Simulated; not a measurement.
# AlCl: convergence with smearing width

Crystal: AlCl.

```
CELL_PARAMETERS angstrom
0.00000 2.84863 2.84863
2.84863 0.00000 2.84863
2.84863 2.84863 0.00000
ATOMIC_POSITIONS crystal
Al 0.48644 0.50957 0.49863
Cl 0.98698 0.00240 0.01172
```

The cell was built by a generator and needn't be a form met in nature.

The cell isn't the ideal one: atoms moved at random, drawn with an rms of 0.05 Å.

| Property | Result |
| --- | --- |
| Program | unnamed code |
| Task | convergence study |
| Functional | PBEsol |
| Potentials or basis | built-in PAW |
| Cutoff | 420 eV (not typed: the program's choice for these potentials) |
| k mesh | 6 × 6 × 6 |
| Occupations | gaussian, width 0.3 eV |
| Spin | no spin polarisation |

These are the settings of the first run; the series varies smearing width, with any setting tied to it.

Hardware: 2 threads of Arm Neoverse V2, with other jobs on the host.

```
smearing width  energy less the tightest run, at zero smearing (meV/atom)  SCF cycles  CPU time (s)  peak memory (GiB)
        0.3 eV                                                       0.43           7           4.2               0.34
        0.2 eV                                                       0.05           6           4.1               0.34
       0.15 eV                                                       0.00           6           4.2               0.34
        0.1 eV                                                       0.00           6           4.2               0.34
       0.05 eV                                                       0.00           6           4.5               0.34
      0.025 eV                                                       0.00           6           4.7               0.34
       0.01 eV                                                       0.00           6           4.7               0.34
      0.005 eV                                                       0.00           6           4.6               0.34
```

Against the tightest run, the energy stays within 1 meV/atom from 0.3 eV on. The tightest run that finished is the yardstick and may itself not be fully converged.
